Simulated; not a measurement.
Suppose SrI₂ takes space group F-43m (No. 216), with Sr on 4b; I on 4d and 4a.

Theory: DFT PBE, scalar-relativistic, plane waves, PAW. Cutoff 420 eV, Γ-centred mesh, Gaussian smearing, no spin polarisation.

Energies over the elements count from the elements' standard structures at the same level, with no fitted energy shifts.

Problem. Predict the relaxed structure.

Solution.

Space group F-43m (No. 216). a = 8.188 Å, b = 8.188 Å, c = 8.188 Å, α = 90.00°, β = 90.00°, γ = 90.00°
| atom | site | symmetry | x | y | z |
| --- | --- | --- | --- | --- | --- |
| Sr | 4b | -43m | 0.5000 | 0.0000 | 0.0000 |
| I | 4d | -43m | 0.2500 | 0.2500 | 0.7500 |
| I | 4a | -43m | 0.0000 | 0.0000 | 0.0000 |

Sr is surrounded by 4 I at 3.55 Å and 6 I at 4.09 Å; around I on its first site lie 4 I at 3.55 Å and 4 Sr at 3.55 Å; I on its second site has 4 I at 3.55 Å and 6 Sr at 4.09 Å.

Problem. And its energy and gap?

Solution. The formation energy is −1.194 eV/atom. The gap on the 6×6×6 mesh of the 3-atom cell is 1.82 eV.

The last run used Gaussian smearing of 0.02 eV. Spin–orbit coupling, which can matter for I, is left out. Kohn–Sham gaps at this level usually fall short of measured ones. The missing spin–orbit coupling can work the other way here. The reference form of I is held partly by dispersion forces, which this level lacks. Symmetry constrained the relaxation, so the result can be a saddle point. Another cell of SrI2 relaxed alike, in P4/mmm, lies 0.40 eV/atom lower, so this cell isn't the stable form at this level.

Wall times with 3 atoms in the input, where recorded: PBE single point, 0.88 s; PBE cell relaxation (3 runs), 3 to 6.8 s each. They ran on one thread of AMD EPYC 9R45 (Zen 5). Launch command: `dft run input.yaml --threads 1 --pin off --max-ram 2560MiB --backend cpu --events-out ev --progress --plain --runs-dir out`. Each time covers all that its run computed. The hosts were shared, so the times are rough. The program was a development build.
